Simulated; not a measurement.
Method: DFT PBE, scalar-relativistic, plane waves, PAW. Cutoff 420 eV, Γ-centred meshes of about 0.25 Å⁻¹ or finer for metals and 0.3 Å⁻¹ for insulators (2π included), Gaussian smearing. No spin polarisation.

A search over trial structures of LuIn2BrO2 gave this relaxed cell.

```
Lu In Br O
1.0
     3.85913    0.00000    0.00000
     0.00000    3.85913    0.00000
     0.00000    0.00000    8.94294
Lu In Br O
1 2 1 2
Cartesian
  1.9296 1.9296 0.3708
  1.9296 1.9296 4.7731
  0.0000 0.0000 2.5542
  0.0000 0.0000 7.4466
  1.9296 0.0000 1.3706
  0.0000 1.9296 1.3706
```

Wave vectors count in units of this cell's reciprocal vectors.

Q: Is it a true minimum?

A: No. The phonons on a 2×2×1 q mesh of the computed 6-atom cell go imaginary, to 38i cm⁻¹ at q = (0.00, -0.50, 0.00). A kick in a repeat of the cell lowered it by 49 meV/atom on a coarse mesh, into P1, which no converged run confirmed. Lu has 4 O at 2.17 Å, 4 Br at 3.31 Å and 4 In at 3.49 Å; around In on its first site lie 4 In at 3.52 Å, 4 Br at 3.82 Å, 4 In at 3.86 Å and 4 O at 3.91 Å; around Br lie 4 Lu at 3.31 Å, 4 O at 3.46 Å and 4 In at 3.82 Å; O has 2 Lu at 2.17 Å, 2 In at 2.26 Å, 4 O at 2.73 Å, 2 Br at 3.46 Å, 4 O at 3.86 Å and 2 In at 3.91 Å; 1 more site not described.

Wall times, where recorded: PBE cell relaxation (6 atoms), 9.6 min on one thread; PBE phonon run, 31 min on 3 threads. They ran on Intel Xeon at 2.7 GHz. Launch command of the longer: `dft run input.yaml --threads 3 --pin off --max-ram 7680MiB --backend cpu --events-out ev --progress --plain --runs-dir out`. This isn't a like-for-like benchmark. The hosts were shared, and the program was a development build.
